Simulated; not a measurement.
Structure optimisation: lanthanum, diamond

These are results of DFT, RPBE, plane waves (420 eV) with PAW, scalar-relativistic, not measurements. (PAW data from PBE, frozen cores regenerated.)

k-point mesh 8×8×8, Fermi-Dirac smearing 0.1 eV, no spin polarisation. Cell and atoms relax.

Starting structure:

```
CELL_PARAMETERS angstrom
0.00000 3.69654 3.69654
3.69654 0.00000 3.69654
3.69654 3.69654 0.00000
ATOMIC_POSITIONS crystal
La 0.12500 0.12500 0.12500
La 0.87500 0.87500 0.87500
```

**Question.** What cell does the relaxation end in?

**Answer.** Fd-3m with a = 6.755 Å; 38.53 Å³ per atom against 50.51 at the start (-23.7 %).

**Question.** How much energy does the relaxation gain?

**Answer.** 194.4 meV per atom.

Cost: the RPBE relaxation behind this (2 atoms in its input) needed 5 s of wall time on 2 threads (processor not recorded). The program was a development build.
